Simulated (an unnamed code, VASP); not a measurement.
HfC: VASP beside the unnamed code

```
Hf C
1.0
     3.23599    0.00000    0.00000
    -1.61800    2.80245    0.00000
     0.00000    0.00000    2.91319
Hf C
1 1
Cartesian
  1.6180 0.9342 0.0000
  0.0000 1.8683 1.4566
```

Alike in both runs: task relaxation of cell and atoms; functional PBE; k mesh 18 × 18 × 18; occupations gaussian, width 0.1 eV; no spin polarisation.

```csv
,VASP,unnamed code
version,VASP 6.6.1,unnamed code
potentials or method,"VASP PAW PBE potentials, release 64 (Hf_pv, C)","scalar-relativistic, plane waves, PAW"
plane-wave cutoff (eV),600,420
valence electrons in the cell,14,30
```

The unnamed code gave:

| Item | Value |
| --- | --- |
| gap on the k mesh at the Fermi level, each at its own relaxed structure (eV) | none |
| relaxed volume (Å³/atom) | 13.21 |
| relaxed cell length with the largest relative difference (Å) | 2.914 |

Task: Estimate VASP's values.

Result: gap on the k mesh at the Fermi level, each at its own relaxed structure (eV): none; relaxed volume (Å³/atom): 13.15; relaxed cell length with the largest relative difference (Å): 2.908.

A gap of «none» marks a metal or a gap that the smearing closes. The two sets of potentials don't hold the same shells in valence.

Spin-orbit coupling is left out, which matters for the levels of Hf.

Run times:

- unnamed code: 80 s of wall time on 1 thread of an Arm Neoverse V1, started by `dft run input.yaml --threads 1 --pin off --max-ram 2560MiB --backend cpu --events-out ev --progress --plain --runs-dir out`.

Each time is that of a single run on a shared host, so it is rough. The unnamed code's time covers its whole relaxation, of 4 steps. The unnamed code was a development build.
